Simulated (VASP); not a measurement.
# NaCl in VASP: work function with PBE

Aim: the work function of NaCl with PBE.

Everything below comes from runs of VASP 6.6.1. Logs are shortened: lines on timing, memory, paths and dates and some standing lists are left out, and cuts for length are marked.

## (1) The slab as given

The cell holds a slab with vacuum, 8 atoms: a = 4.028 Å, b = 4.028 Å, c = 22.544 Å, α = 90.00°, β = 90.00°, γ = 90.00°.

The cell was built by a generator and needn't be a form met in nature.

## (2) Work function, PBE

Contents of INCAR:

```
ALGO     = Normal         # electronic algorithm
DIPOL    = 0.5 0.5 0.500
EDIFF    = 1E-6           # SCF threshold, eV
ENCUT    = 700            # plane-wave cutoff, eV
GGA      = PE             # functional
IDIPOL   = 3            
ISIF     = 2              # what is computed and relaxed
ISMEAR   = 0              # smearing method
KPAR     = 2            
LASPH    = True           # aspherical terms in the spheres
LCHARG   = True           # write CHGCAR
LDIPOL   = True         
LREAL    = False          # projectors in reciprocal space
LVACPOTAV= True         
LVHAR    = True         
LWAVE    = False          # write WAVECAR
NELM     = 80             # most SCF steps
PREC     = Accurate       # precision mode
SIGMA    = 0.03           # smearing width, eV
```

Contents of KPOINTS:

```
k-points
0
Gamma
  7 7 1
```

Contents of POSCAR:

```
NaCl                                    
1.0
    4.0276519700      0.0000000000      0.0000000000
    0.0000000000      4.0276519700      0.0000000000
    0.0000000000      0.0000000000     22.5439400000
  Na              Cl            
     4     4
Direct
     0.0000000000000000    0.0000000000000000    0.3134108686754245
     0.5000000000000000    0.5000000000000000    0.4355057585245067
     1.0000000000000000    0.0000000000000000    0.5644942414754932
     0.5000000000000000    0.5000000000000000    0.6865891313245756
     0.5000000000000000    0.5000000000000000    0.3082655511079959
     0.0000000000000000    0.0000000000000000    0.4375028017760128
     0.5000000000000000    0.5000000000000000    0.5624971982239872
     0.0000000000000000    1.0000000000000000    0.6917344488920041
```

Potentials or basis: VASP PAW PBE potentials, release 64 (Na_pv, Cl).

Started as:

```console
> cat potpaw_PBE.64/Na_pv/POTCAR potpaw_PBE.64/Cl/POTCAR > POTCAR
> mpirun -np 2 vasp_std > vasp.out
```

OUTCAR:

```text
EDIFF = 1E-6
   ENCUT = 700
   GGA = PE
   ISIF = 2
   ISMEAR = 0
   LASPH = True
   LREAL = False
   NELM = 80
   PREC = Accurate

 ion  position               nearest neighbor table
   1  0.000  0.000  0.313-
   2  0.500  0.500  0.436-
   3  0.000  0.000  0.564-
   4  0.500  0.500  0.687-
   5  0.500  0.500  0.308-
   6  0.000  0.000  0.438-
   7  0.500  0.500  0.562-
   8  0.000  0.000  0.692-

  LATTYP: Found a simple tetragonal cell.
 ALAT       =     4.0276519700
 C/A-ratio  =     5.5972909695

  Lattice vectors:

 A1 = (   4.0276519700,   0.0000000000,   0.0000000000)
 A2 = (   0.0000000000,   4.0276519700,   0.0000000000)
 A3 = (   0.0000000000,   0.0000000000,  22.5439400000)

Analysis of symmetry for initial positions (statically):
=====================================================================
 Subroutine PRICEL returns:
 Original cell was already a primitive cell.

 Routine SETGRP: Setting up the symmetry group for a
 simple tetragonal supercell.

 Subroutine GETGRP returns: Found 16 space group operations
 (whereof  8 operations were pure point group operations)
 out of a pool of 16 trial point group operations.

The static configuration has the point symmetry C_4v.
 The point group associated with its full space group is D_4h.

Analysis of symmetry for dynamics (positions and initial velocities):
=====================================================================
 Subroutine PRICEL returns:
 Original cell was already a primitive cell.

 Routine SETGRP: Setting up the symmetry group for a
 simple tetragonal supercell.

 Subroutine GETGRP returns: Found 16 space group operations
 (whereof  8 operations were pure point group operations)
 out of a pool of 16 trial point group operations.

The dynamic configuration has the point symmetry C_4v.
 The point group associated with its full space group is D_4h.

 Subroutine INISYM returns: Found 16 space group operations
 (whereof  8 operations are pure point group operations),
 and found     1 'primitive' translations

----------------------------------------------------------------------------------------

                                     Primitive cell

  volume of cell :     365.7074

  direct lattice vectors                    reciprocal lattice vectors
     4.027651970  0.000000000  0.000000000     0.248283617  0.000000000  0.000000000
     0.000000000  4.027651970  0.000000000     0.000000000  0.248283617  0.000000000
     0.000000000  0.000000000 22.543940000     0.000000000  0.000000000  0.044357819

  length of vectors
     4.027651970  4.027651970 22.543940000     0.248283617  0.248283617  0.044357819

  position of ions in fractional coordinates (direct lattice)
     0.000000000  0.000000000  0.313410869
     0.500000000  0.500000000  0.435505759
     0.000000000  0.000000000  0.564494241
     0.500000000  0.500000000  0.686589131
     0.500000000  0.500000000  0.308265551
     0.000000000  0.000000000  0.437502802
     0.500000000  0.500000000  0.562497198
     0.000000000  0.000000000  0.691734449

  ion indices of the primitive-cell ions
   primitive index   ion index
                 1           1
                 2           2
                 3           3
                 4           4
                 5           5
                 6           6
                 7           7
                 8           8

----------------------------------------------------------------------------------------

 KPOINTS: k-points

Automatic generation of k-mesh.
 Grid dimensions read from file:
 generate k-points for:    7    7    1

 Generating k-lattice:

  Cartesian coordinates                     Fractional coordinates (reciprocal lattice)
     0.035469088  0.000000000  0.000000000     0.142857143  0.000000000  0.000000000
     0.000000000  0.035469088  0.000000000     0.000000000  0.142857143  0.000000000
     0.000000000  0.000000000  0.044357819     0.000000000  0.000000000  1.000000000

  Length of vectors
     0.035469088  0.035469088  0.044357819

  Shift w.r.t. Gamma in fractional coordinates (k-lattice)
     0.000000000  0.000000000  0.000000000

 Subroutine IBZKPT returns following result:
 ===========================================

 Found     10 irreducible k-points:

 Following reciprocal coordinates:
            Coordinates               Weight
  0.000000  0.000000  0.000000      1.000000
  0.142857  0.000000  0.000000      4.000000
  0.285714  0.000000  0.000000      4.000000
  0.428571  0.000000  0.000000      4.000000
  0.142857  0.142857  0.000000      4.000000
  0.285714  0.142857  0.000000      8.000000
  0.428571  0.142857  0.000000      8.000000
  0.285714  0.285714  0.000000      4.000000
  0.428571  0.285714  0.000000      8.000000
  0.428571  0.428571  0.000000      4.000000
   k-points           NKPTS =     10   k-points in BZ     NKDIM =     10   number of bands    NBANDS=     33
   number of dos      NEDOS =    301   number of ions     NIONS =      8
   total plane-waves  NPLWV = 254016
   dimension x,y,z NGX =    36 NGY =   36 NGZ =  196
   dimension x,y,z NGXF=    72 NGYF=   72 NGZF=  392
   ions per type =               4   4
   NGX,Y,Z   is equivalent  to a cutoff of  14.86, 14.86, 14.45 a.u.
   NGXF,Y,Z  is equivalent  to a cutoff of  29.72, 29.72, 28.91 a.u.
 SYSTEM =  unknown system
   PREC   = accura    normal or accurate (medium, high low for compatibility)
   ISTART =      0    job   : 0-new  1-cont  2-samecut
   ICHARG =      2    charge: 1-file 2-atom 10-const
   ISPIN  =      1    spin polarized calculation?
   LNONCOLLINEAR =      F non collinear calculations
   LSORBIT =      F    spin-orbit coupling
   LASPH  =      T    aspherical Exc in radial PAW
   ENCUT  =  700.0 eV  51.45 Ry    7.17 a.u.   8.69  8.69 48.63*2*pi/ulx,y,z
   NELM   =     80;   NELMIN=  2; NELMDL= -5     # of ELM steps
   EDIFF  = 0.1E-05   stopping-criterion for ELM
   LREAL  =      F    real-space projection
[... 7 lines left out ...]
   TEBEG  =    0.0;   TEEND  =   0.0 temperature during run
   PSTRESS=    0.0 pullay stress
   NELECT =      56.0000    total number of electrons
   NUPDOWN=      -1.0000    fix difference up-down
   EMIN   =  10.00;   EMAX   =-10.00  energy-range for DOS
   EFERMI =   0.00;   METHOD = LEGACY
   ISMEAR =     0;   SIGMA  =   0.03  broadening in eV -4-tet -1-fermi 0-gaus
   EFERMI_NEDOS =   21; number of points for ismear=-14 and -15
   IALGO  =     38    algorithm
   IMIX   =      4    mixing-type and parameters
     AMIX     =   0.40;   BMIX     =  1.00
     AMIX_MAG =   1.60;   BMIX_MAG =  1.00
  volume/ion in A,a.u.               =      45.71       308.49
  Fermi-wavevector in a.u.,A,eV,Ry     =   0.875843  1.655103 10.437043  0.767101
  Thomas-Fermi vector in A             =   1.995570
   LORBIT       =      0    0 simple, 1 ext, 2 COOP (PROOUT), +10 PAW based schemes
   GGA     = PE    functional components
   LHFCALC =     F    Hartree Fock is set to
   AEXX    =    0.0000 exact exchange contribution
   IVDW    =     0    specifies the selected vdW correction
   LEPSILON=     F    determine dielectric tensor
   LRPA    =     F    only Hartree local field effects (RPA)
 non-spin polarized calculation
 Gauss-broadening in eV      SIGMA  =   0.03
  energy-cutoff  :      700.00
  volume of cell :      365.71
 maximum number of plane-waves:     15449
 NGX is ok and might be reduce to    36
   NGX = 17   NGY = 17   NGZ = 97

 dipolmoment           0.000000      0.000000      0.000000 electrons x Angstroem

 number of electron      56.0000005 magnetization

 dipolmoment           0.000000      0.000000     -0.000000 electrons x Angstroem

 Free energy of the ion-electron system (eV)
  ---------------------------------------------------
  ext. energy  EPLUGINS =         0.00000000
  ---------------------------------------------------
  free energy    TOTEN  =       -26.81548166 eV

  energy without entropy =      -26.81548166  energy(sigma->0) =      -26.81548166

 E-fermi :  -3.6423     XC(G=0):  -4.5071

 val. band max:       -3.7856746156   @ k =   0.0000   0.0000   0.0000
 cond. band min:       1.1828669507   @ k =   0.0000   0.0000   0.0000
 fundamental gap:      4.9685415663
 Fermi energy:        -3.6423362708

 k-point     1 :       0.0000    0.0000    0.0000
  band No.  band energies     occupation
      1     -24.9057      2.00000
      2     -24.9057      2.00000
      3     -24.8615      2.00000
      4     -24.8615      2.00000
      5     -24.8615      2.00000
      6     -24.8615      2.00000
[... 25 lines left out ...]
     32       3.1963      0.00000
     33       3.2764      0.00000

 k-point     2 :       0.1429    0.0000    0.0000
  band No.  band energies     occupation
      1     -24.9056      2.00000
      2     -24.9056      2.00000
      3     -24.8641      2.00000
      4     -24.8641      2.00000
      5     -24.8612      2.00000
      6     -24.8612      2.00000
[... 25 lines left out ...]
     32       3.4137      0.00000
     33       3.4627      0.00000
[... 250 lines left out ...]
     32       4.4821      0.00000
     33       4.7061      0.00000

 k-point    10 :       0.4286    0.4286    0.0000
  band No.  band energies     occupation
      1     -24.9041      2.00000
      2     -24.9041      2.00000
      3     -24.8700      2.00000
      4     -24.8700      2.00000
      5     -24.8697      2.00000
      6     -24.8697      2.00000
[... 25 lines left out ...]
     32       4.3118      0.00000
     33       4.6363      0.00000

------------------------ aborting loop because EDIFF is reached ----------------------------------------

  FORCE on cell =-STRESS in cart. coord.  units (eV):
  Direction    XX          YY          ZZ          XY          YZ          ZX
  --------------------------------------------------------------------------------------
  -------------------------------------------------------------------------------------
  Total       -0.9939302     -0.9939302     -0.1121051      0.0000000      0.0000000      0.0000000
  in kB       -4.3544447     -4.3544447     -0.4911365      0.0000000      0.0000000      0.0000000
  external PRESSURE =      -3.0666753 kB  Pullay stress =       0.0000000 kB

 VOLUME and BASIS-vectors are now :
 -----------------------------------------------------------------------------
  energy-cutoff  :      700.00
  volume of cell :      365.71
      direct lattice vectors                 reciprocal lattice vectors
     4.027651970  0.000000000  0.000000000     0.248283617  0.000000000  0.000000000
     0.000000000  4.027651970  0.000000000     0.000000000  0.248283617  0.000000000
     0.000000000  0.000000000 22.543940000     0.000000000  0.000000000  0.044357819

 POSITION                                       TOTAL-FORCE (eV/Angst)
 -----------------------------------------------------------------------------------
      0.00000      0.00000      7.06552        -0.000000     -0.000000      0.005727
      2.01383      2.01383      9.81802         0.000000     -0.000000     -0.003895
      0.00000      0.00000     12.72592        -0.000000     -0.000000      0.003895
      2.01383      2.01383     15.47842        -0.000000      0.000000     -0.005727
      2.01383      2.01383      6.94952        -0.000000      0.000000      0.008097
      0.00000      0.00000      9.86304        -0.000000     -0.000000     -0.006642
      2.01383      2.01383     12.68090         0.000000      0.000000      0.006642
      0.00000      0.00000     15.59442        -0.000000     -0.000000     -0.008097
 -----------------------------------------------------------------------------------
    total drift:                                0.000000      0.000000      0.000000

  FREE ENERGIE OF THE ION-ELECTRON SYSTEM (eV)
  ---------------------------------------------------
  free  energy   TOTEN  =       -26.8154816597 eV

  energy  without entropy=      -26.8154816597  energy(sigma->0) =      -26.81548166

 vacuum level on the upper side and lower side of the slab         2.958         2.958
```

Run time: 96 s. Hardware: 2 MPI ranks of Intel Xeon 6975P-C (Granite Rapids), shared host; peak memory 0.6 GiB.

Results:

```
Free energy                            : -26.8155 eV
Largest force                          : 0.008 eV/Å
Band gap on the k mesh                 : 4.97 eV, direct
Ionisation potential of the upper face : 6.74 eV
```

Forces in eV/Å, atoms in the order of the input:
```
Na   0.000  0.000  0.006
Na   0.000  0.000 -0.004
Na   0.000  0.000  0.004
Na   0.000  0.000 -0.006
Cl   0.000  0.000  0.008
Cl   0.000  0.000 -0.007
Cl   0.000  0.000  0.007
Cl   0.000  0.000 -0.008
```

Expect the measured gap to be larger: semilocal functionals such as PBE lack the derivative discontinuity.
